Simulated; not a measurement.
# LiTi2S4: the cost of one run

Computed with an electronic-structure code (DFT PBEsol, scalar-relativistic, plane waves, PAW, unless a step's input says otherwise).

**1. The structure to begin with**

The structure is monoclinic, space group C2/m (No. 12). The conventional cell has a = 13.675 Å, b = 3.424 Å, c = 5.923 Å, α = 90.00°, β = 115.14°, γ = 90.00°. Li (site symmetry 2/m) is surrounded by 6 S at 2.58 Å. Ti (site symmetry m) is surrounded by 6 S at 2.42 to 2.47 Å. Around S (site symmetry m) lie 3 Ti at 2.42 to 2.44 Å and 1 Li at 2.58 Å. S (site symmetry m) is surrounded by 3 Ti at 2.44 to 2.47 Å and 2 Li at 2.58 Å.

Coordinates:

```cif
data_structure
_symmetry_space_group_name_H-M 'C2/m'
_symmetry_Int_Tables_number 12
_cell_length_a 13.6751
_cell_length_b 3.4241
_cell_length_c 5.9233
_cell_angle_alpha 90.000
_cell_angle_beta 115.139
_cell_angle_gamma 90.000
_cell_volume 251.09
loop_
_atom_site_label
_atom_site_type_symbol
_atom_site_symmetry_multiplicity
_atom_site_Wyckoff_symbol
_atom_site_fract_x
_atom_site_fract_y
_atom_site_fract_z
_atom_site_occupancy
Li1 Li 2 d 0.00000 0.50000 0.50000 1
Ti1 Ti 4 i 0.25360 0.50000 0.75954 1
S1 S 4 i 0.13246 0.50000 0.96589 1
S2 S 4 i 0.13556 0.00000 0.47314 1
```

(A quick probe on a coarse mesh, which set the mesh and smearing, is not shown.)

**3. The relaxation**

input.yaml reads:

```yaml
crystal:
  lattice:
    - [6.8375324157, -1.71207146, 0.0]
    - [6.8375324157, 1.71207146, 0.0]
    - [-2.516341758, 0.0, 5.3622111559]
  atoms:
    - { symbol: Li, position: [0.5, 0.5, 0.5] }
    - { symbol: Ti, position: [0.75360327, 0.75360327, 0.75953969] }
    - { symbol: Ti, position: [0.24639673, 0.24639673, 0.24046031] }
    - { symbol: S, position: [0.63246238, 0.63246238, 0.96589474] }
    - { symbol: S, position: [0.13556141, 0.13556141, 0.4731448] }
    - { symbol: S, position: [0.86443859, 0.86443859, 0.5268552] }
    - { symbol: S, position: [0.36753762, 0.36753762, 0.03410526] }
basis:
  ecutwfc: 420
kpoints:
  mp_grid: { grid: [12, 12, 8] }
hamiltonian:
  xc: pbesol
scf:
  occupations: { method: gaussian, width: 0.1 }
output:
  forces: true
  stress: true
  eigenvalues: true
relax:
  adjacent_minimum: "off"
  f_tol: 0.01
  max_steps: 80
  cell: { stress_tol: 0.05 }
```

Command:

```bash
> dft run input.yaml --threads 1 --pin off --max-ram 2560MiB --backend cpu --events-out ev --progress --plain --runs-dir out
```

**Question.** How long does this run take on 1 thread of Arm Neoverse V2, shared host, and how much memory does it need?

About 7.3 min, with a peak of 1.1 GiB.
